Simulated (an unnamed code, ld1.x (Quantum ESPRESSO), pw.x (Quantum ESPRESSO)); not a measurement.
## Equation-of-state test of one PAW potential (C)

C, PAW, made with ld1.x (Quantum ESPRESSO) 7.5 (PBEsol, scalar-relativistic). Core [He], reference 2s2 2p2. Waves: 2s (bound): rcut 1.05, rcutus 1.20 bohr; 2s channel at -0.4 Ry: rcut 1.05, rcutus 1.20 bohr; 2p (bound): rcut 1.80, rcutus 2.45 bohr; 2p channel at 1.7 Ry: rcut 1.80, rcutus 2.45 bohr. Local part: all-electron potential smoothed inside 0.95 bohr (lloc = -1). Core correction: Bessel-smoothed model core inside 0.55 bohr. Augmentation charge: PSQ, radius 0.90 bohr.

Atomic tests: cutoffs needed: 12 Ry and 25 Ry (the cutoffs (Ry, on a coarse ladder) from which the occupation-weighted sum of valence levels, in a spherical-Bessel basis at the reference potential, stays within 10 and 1 mRy of its value at 400 Ry); ghost test: no extra level below or beside the all-electron valence levels (s, p, d, f tested) (spherical-Bessel basis up to 400 Ry, 20 bohr box); largest excitation error: -14 meV (all-electron minus pseudo) for 2s1 2p0, out of 7 test configurations.

Crystal test: diamond C in pw.x 7.5, no spin, 13³ k-points, Fermi–Dirac smearing 0.01 Ry, cutoffs 40/480 Ry. The lattice is a test structure that the element need not adopt, and mesh and smearing are coarse.

pw.x input:

```
&control
  calculation='scf', prefix='x', pseudo_dir='./', outdir='./tmp', tstress=.true., disk_io='none'
/
&system
  ibrav=0, nat=2, ntyp=1, ecutwfc=40, ecutrho=480, nbnd=11,
  occupations='smearing', smearing='fd', degauss=0.01
/
&electrons
  conv_thr=1e-09, mixing_beta=0.4, electron_maxstep=70
/
ATOMIC_SPECIES
C 1.0 C.UPF
CELL_PARAMETERS angstrom
  0.00000000 1.77559657 1.77559657
  1.77559657 0.00000000 1.77559657
  1.77559657 1.77559657 0.00000000
ATOMIC_POSITIONS crystal
C 0.0000 0.0000 0.0000
C 0.2500 0.2500 0.2500
K_POINTS automatic
13 13 13 0 0 0
```

```bash
pw.x < C.scf.in > C.scf.out
```

Q: How does the run end?

A: It converges; the pressure is 44.36 GPa against 1.03 GPa from all-electron LAPW. The largest radius (2.45 bohr) exceeds half the bond length (1.45 bohr), so the spheres overlap, which is one possible source of error among others. This is a poor potential for the solid. The atomic tests give no hint of an error of this size, and its cause was not traced. The log shows:

```
     number of k points=    84  Fermi-Dirac smearing, width (Ry)=  0.0100
     iteration #  1     ecut=    40.00 Ry     beta= 0.40
     total energy              =     -36.19041211 Ry
     estimated scf accuracy    <       0.09281665 Ry
     iteration #  2     ecut=    40.00 Ry     beta= 0.40
     total energy              =     -36.18343044 Ry
     estimated scf accuracy    <       0.02468919 Ry
     iteration #  3     ecut=    40.00 Ry     beta= 0.40
     total energy              =     -36.18638872 Ry
     estimated scf accuracy    <       0.00018098 Ry
     iteration #  4     ecut=    40.00 Ry     beta= 0.40
     c_bands:  1 eigenvalues not converged
     total energy              =     -36.18688039 Ry
     estimated scf accuracy    <       0.00000947 Ry
     [... 2 iterations left out ...]
     iteration #  7     ecut=    40.00 Ry     beta= 0.40
     total energy              =     -36.18688305 Ry
     estimated scf accuracy    <          2.3E-09 Ry
     iteration #  8     ecut=    40.00 Ry     beta= 0.40
     total energy              =     -36.18688305 Ry
     estimated scf accuracy    <       0.00000002 Ry
     iteration #  9     ecut=    40.00 Ry     beta= 0.40
     total energy              =     -36.18688305 Ry
     estimated scf accuracy    <          2.5E-09 Ry
     iteration # 10     ecut=    40.00 Ry     beta= 0.40
     the Fermi energy is    15.5541 ev
!    total energy              =     -36.18688305 Ry
     estimated scf accuracy    <          1.5E-10 Ry
     smearing contrib. (-TS)   =      -0.00000000 Ry
     The total energy is F=E-TS. E is the sum of the following terms:
     one-electron contribution =       8.71838368 Ry
     hartree contribution      =       1.83681120 Ry
     xc contribution           =     -11.74724010 Ry
     ewald contribution        =     -25.68665259 Ry
     one-center paw contrib.   =      -9.30818523 Ry
     convergence has been achieved in  10 iterations
          total   stress  (Ry/bohr**3)                   (kbar)     P=      443.56
     Message from routine punch:
     Nothing written, as per user request (disk_io='none')
```

One of the runs behind this needed 0.9 s on one thread of Arm Neoverse V2. The machine was shared with other jobs, which can slow a run.
